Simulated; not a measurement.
The calculation used DFT PBE, scalar-relativistic, plane waves, PAW. Settings: cutoff 420 eV, Γ-centred meshes spaced at most about 0.3 Å⁻¹, and about 0.25 Å⁻¹ or finer for metals (2π included), Gaussian smearing. No spin polarisation.

Energies over the elements count from the elements' standard structures at the same level, with no fitted energy shifts.

These are static total energies at zero pressure. The comparison covers the computed candidates alone. Spin–orbit coupling, which can matter for Pt, is left out. The reference form of Se is held partly by dispersion forces, which this level lacks.

A search for PdPt2Se3 gave 4 distinct relaxed structures. Coordination counts Se atoms around Pd and Pt (those within 1.25 times the shortest such distance or 1.15 times the sum of covalent radii; the shortest distance is added where it is long for a bond). Cells relaxed within their symmetry can be saddle points.

Question: What is the best candidate for PdPt2Se3?

Answer: The one with Pd and Pt ordered on rock salt sites, space group P-3m1 (No. 164), reached from: Mn2NiO3 type (P-3m1). It has a = 3.743 Å, c = 9.191 Å, 18.6 Å³/atom, no gap on the mesh. Around Pd lie 6 Se at 2.69 Å; Pt is surrounded by 6 Se at 2.59–2.67 Å; Se on a site of symmetry 3m is surrounded by 3 Pt at 2.59 Å and 3 Pd at 2.69 Å; Se on a site of symmetry -3m is surrounded by 6 Pt at 2.67 Å. Its energy over the elements is −0.09 eV/atom. Whether it is stable depends on the other phases of the system, which aren't compared here. An observed structure of this formula, if there is one, may be missing.

```
CELL_PARAMETERS angstrom
3.74294 0.00000 0.00000
-1.87147 3.24148 0.00000
0.00000 0.00000 9.19053
ATOMIC_POSITIONS crystal
Pd 0.00000 0.00000 0.00000
Pt 0.33333 0.66667 0.67027
Pt 0.66667 0.33333 0.32973
Se 0.33333 0.66667 0.17392
Se 0.66667 0.33333 0.82608
Se 0.00000 0.00000 0.50000
```

Question: How much higher is the R-3m structure with 21.8 Å³/atom and coordination Pd 6, Pt 3 (reached from: Nd2PdRu3 type (R-3m))?

Answer: 0.42 eV/atom. It has no gap on its mesh.

Question: How much higher is the P6/mmm structure with 21.8 Å³/atom and coordination Pd 12 from 3.7 Å, Pt 6 (reached from: CeB2Ir3 type (P6/mmm))?

Answer: 0.57 eV/atom. It has no gap on its mesh.
